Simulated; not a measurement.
**LaPt2Si2 (ThCr2Si2 type): a single-point run**

The task is a single-point run on LaPt2Si2 (ThCr2Si2 type). The structure is shown as the input types it.

Method: DFT r2SCAN, scalar-relativistic, plane waves, PAW.

1 further run of the same task is left out (it didn't finish).

## 1. The system as given

Symmetry: I4/mmm, No. 139, tetragonal system. Conventional cell: a = 4.294 Å, b = 4.294 Å, c = 9.963 Å, α = 90.00°, β = 90.00°, γ = 90.00°. La (site symmetry 4/mmm) is surrounded by 10 Si at 3.28 to 3.74 Å and 8 Pt at 3.29 Å. Pt (site symmetry -4m2) has 4 Si at 2.49 Å as nearest neighbours. Si (site symmetry 4mm) is surrounded by 1 Si at 2.48 Å and 4 Pt at 2.49 Å and 4 La at 3.28 Å.

Coordinates:

```xyz
5
Lattice="-2.1470 2.1470 4.9815 2.1470 -2.1470 4.9815 2.1470 2.1470 -4.9815" Properties=species:S:1:pos:R:3 pbc="T T T"
La    0.0000    0.0000    0.0000
Pt    0.0000    2.1470    2.4907
Pt    2.1470    0.0000    2.4907
Si    0.0000    0.0000    3.7424
Si    0.0000    0.0000    6.2206
```

## 2. The run

input.yaml

```yaml
crystal:
  lattice:
    - [-2.1470129683, 2.1470129683, 4.981493059]
    - [2.1470129683, -2.1470129683, 4.981493059]
    - [2.1470129683, 2.1470129683, -4.981493059]
  atoms:
    - { symbol: La, position: [0.0, 0.0, 0.0] }
    - { symbol: Pt, position: [0.75, 0.25, 0.5] }
    - { symbol: Pt, position: [0.25, 0.75, 0.5] }
    - { symbol: Si, position: [0.3756338266, 0.3756338266, 0.0] }
    - { symbol: Si, position: [0.6243661734, 0.6243661734, 0.0] }
basis:
  ecutwfc: 500
  ecutrho_ratio: 4
kpoints:
  mp_grid: { grid: [10, 10, 10] }
hamiltonian:
  xc: r2scan
scf:
  occupations: { method: gaussian, width: 0.05 }
  max_iter: [1, 2]
output:
  forces: true
  stress: true
```

Command:

```bash
dft run input.yaml --threads 4 --pin off --max-ram 8192MiB --backend cpu --events-out ev --progress --plain --runs-dir out
```

**Question.** How will this run end, and is anything wrong with its input?

The run ended at the input check. Its message: «line 21 column 13: expected string scalar»

Look at the input: scf.max_iter is [1, 2]. The key wants another kind of value (number, word, list or true/false) than the one typed.

Remedy: delete scf.max_iter (the default then holds).
